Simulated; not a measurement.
## Two states of MgCrF6

```
Cr F Mg
1.0
     5.01407   -0.06771   -0.06838
    -2.56568    4.43381    0.07972
    -0.01975   -2.88806    4.27735
Cr F Mg
1 6 1
Cartesian
  0.0149 -0.0057 0.0730
  -1.0694 1.6971 3.3851
  3.9744 -1.8044 3.2114
  1.9297 0.0694 3.2227
  3.4929 -0.2772 0.9552
  -1.6094 3.1775 1.0852
  0.4984 1.4918 1.0788
  -0.0576 2.9656 2.1158
```

The numbers come from plane-wave PAW DFT: LDA, with U_eff = 2.57 eV on Cr d, V = 0.25 eV between Cr d and F p within 2.181 Å (all-electron-ortho-atomic projectors), 420 eV, 5×5×4 (shifted by 0.5, 0, 0 steps) k points, cold occupations (width 0.0772 eV). Nothing was relaxed.

State A: no moments (no spin polarisation). State B: Cr1 up (collinear spin).

Question: Compare the two self-consistent states.

Answer: State B is lower by 204.0 meV an atom at zero smearing; in free energy at this smearing B lies -204.6 meV an atom from A.

| state | free energy (meV/atom) | largest moment in a small sphere (μB) | net moment (μB/cell) | gap on mesh (eV) | pressure (GPa) | largest force (eV/Å) |
| --- | --- | --- | --- | --- | --- | --- |
| A | 204.6 | 0.00 | 0.00 | 0.08 (under the smearing) | -5.0 | 1.88 |
| B | 0.0 | 1.62 | 2.00 | 0.73 | -4.5 | 1.74 |

Origin: a strained cell with displaced atoms, so it need not be a known compound. Caveats: an odd or shifted mesh can miss the band edges, so this level's true gap may be smaller; atoms or cell far from equilibrium; the Fermi level lies in a narrow band between gaps, which spin or distortion may split; the k mesh is coarse if the cell is a metal.

Of two timed runs behind this (inputs of 8 atoms), the shorter took 57 s of wall time and the longer 1.7 min, on one thread (processor not recorded). The program was a development build.
